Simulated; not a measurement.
Computed with an electronic-structure code, DFT PBE, scalar-relativistic, plane waves, PAW. Cutoff 420 eV, Γ-centred meshes of about 0.25 Å⁻¹ or finer for metals and 0.3 Å⁻¹ for insulators (2π included), Gaussian smearing. No spin polarisation.

These are static total energies at zero pressure.

Compare these two cells of Hf₆F, each relaxed at this level.

1.

```yaml
crystal:
  lattice:
    - [5.62046, 0.00000, 0.00000]
    - [-2.81023, 4.86746, 0.00000]
    - [0.00000, 0.00000, 5.18018]
  atoms:
    - { symbol: Hf, position: [0.34391, 0.34391, 0.73677] }
    - { symbol: Hf, position: [0.65609, 0.65609, 0.26323] }
    - { symbol: Hf, position: [0.34391, 0.00000, 0.26323] }
    - { symbol: Hf, position: [0.00000, 0.65609, 0.73677] }
    - { symbol: Hf, position: [0.00000, 0.34391, 0.26323] }
    - { symbol: Hf, position: [0.65609, 0.00000, 0.73677] }
    - { symbol: F, position: [0.00000, 0.00000, 0.00000] }
```

2.

```yaml
crystal:
  lattice:
    - [2.80944, 1.62203, 5.18166]
    - [-2.80944, 1.62203, 5.18166]
    - [0.00000, -3.24406, 5.18166]
  atoms:
    - { symbol: Hf, position: [0.25714, 0.91239, 0.56586] }
    - { symbol: Hf, position: [0.56586, 0.25714, 0.91239] }
    - { symbol: Hf, position: [0.91239, 0.56586, 0.25714] }
    - { symbol: Hf, position: [0.74286, 0.08761, 0.43414] }
    - { symbol: Hf, position: [0.43414, 0.74286, 0.08761] }
    - { symbol: Hf, position: [0.08761, 0.43414, 0.74286] }
    - { symbol: F, position: [0.00000, 0.00000, 0.00000] }
```

Question: Which is lower in energy, and by how much?

Answer: Cell 1 is lower, by 15 meV/atom. Cell 1 has space group P-31m (No. 162), 20.2 Å³/atom and no gap on its mesh; cell 2 has space group R-3 (No. 148), 20.2 Å³/atom and no gap. Counting Hf atoms around F (those within 1.25 times the shortest such distance or 1.15 times the sum of covalent radii), cell 1 and cell 2 both have F 6. Both come from trial cells of a structure search.

For metals, differences of a few meV/atom aren't resolved. These runs have no spin–orbit coupling, which can matter for Hf. A magnetic state wasn't ruled out in cells without spin, among them P-31m, R-3. With atoms moved at random, cell 1 came back. Cell 2 had no clear such test and can be a saddle point.

Both cells are hexagonal close-packed hafnium with fluorine in octahedral interstices of every second interlayer gap. The in-plane fluorine order is also the same, so the 15 meV/atom measures how successive fluorine layers are stacked. In P-31m they lie directly above one another along c, while in R-3 each is shifted sideways. Equal volumes and equal fluorine coordination leave little room for a difference in packing or in the number of Hf–F bonds.

Simple repulsion between fluoride-like ions would favour the shifted stacking, which keeps fluorine atoms in neighbouring layers further apart. The opposite order suggests that the host decides, probably through the way the hafnium layers share the strain around each fluorine, or through the response of the Hf 5d electrons. Fluorine can take up only a small part of hafnium's valence electrons, so metallic Hf–Hf bonding persists in both cells. The comparison ranks two interstitial orderings and doesn't show that either resists separation into hafnium and a richer fluoride.

Wall time of the runs, where recorded: PBE cell relaxation (2 runs, 7 atoms), 95 s to 2.4 min each on one thread; PBE phonon run, 8.7 min on 3 threads. They ran on Intel Xeon 6975P-C (Granite Rapids). Launch command of the longest: `dft run input.yaml --threads 3 --pin off --max-ram 7680MiB --backend cpu --events-out ev --progress --plain --runs-dir out`. This isn't a like-for-like benchmark. The machines were shared, and the program was a development build.
